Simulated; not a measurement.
A relaxed cell of Hf3Si2 is given with its symmetry left out. The cell was found from a structure generator's guess, not taken from experiment.

Level of theory: DFT PBE, scalar-relativistic, plane waves, PAW. Cutoff 420 eV, Γ-centred mesh, Gaussian smearing, no spin polarisation.

```yaml
crystal:
  lattice:
    - [4.88994, 0.00000, 0.00000]
    - [-2.44497, 4.23481, 0.00000]
    - [0.00000, 0.00000, 5.13369]
  atoms:
    - { symbol: Hf, position: [0.33333, 0.66667, 0.00000] }
    - { symbol: Hf, position: [0.66667, 0.33333, 0.00000] }
    - { symbol: Hf, position: [0.00000, 0.00000, 0.50000] }
    - { symbol: Si, position: [0.33333, 0.66667, 0.50000] }
    - { symbol: Si, position: [0.66667, 0.33333, 0.50000] }
```

Formation energies are uncorrected and refer to the elements' standard structures at the same level.

Problem. Find its symmetry and describe it.

Solution. P6/mmm (No. 191). Conventional cell: a = 4.890 Å, c = 5.134 Å. Hf on a site of symmetry -6m2 has 2 Si at 2.57 Å and 3 Hf at 2.82 Å; around Hf on a site of symmetry 6/mmm lie 6 Si at 2.82 Å; Si has 2 Hf at 2.57 Å, 3 Hf at 2.82 Å and 3 Si at 2.82 Å.

Problem. What is its formation energy per atom?

Solution. +0.48 eV/atom. It can't be a ground state, since the elements alone are lower.

Problem. Is it a metal?

Solution. Yes, bands cross the Fermi level on the 12×12×8 mesh.

The last run used a 12×12×8 mesh (in the run's order of axes) for its 5-atom cell and Gaussian smearing of 0.10 eV. Spin–orbit coupling, which can matter for Hf, is left out. Symmetry constrained the relaxation, so the result can be a saddle point. Another cell of Hf3Si2 relaxed alike, in P-3m1, lies 0.82 eV/atom lower, so this cell isn't the stable form at this level.

Wall times with 5 atoms in the input, where recorded: PBE single point, 5.4 s; PBE cell relaxation (3 runs), 71 s to 3.9 min each. They ran on one thread of Arm Neoverse V2. Launch command: `dft run input.yaml --threads 1 --pin off --max-ram 2560MiB --backend cpu --events-out ev --progress --plain --runs-dir out`. The times give a sense of scale, and aren't a controlled comparison. The hosts were shared with other jobs. The program was a development build.
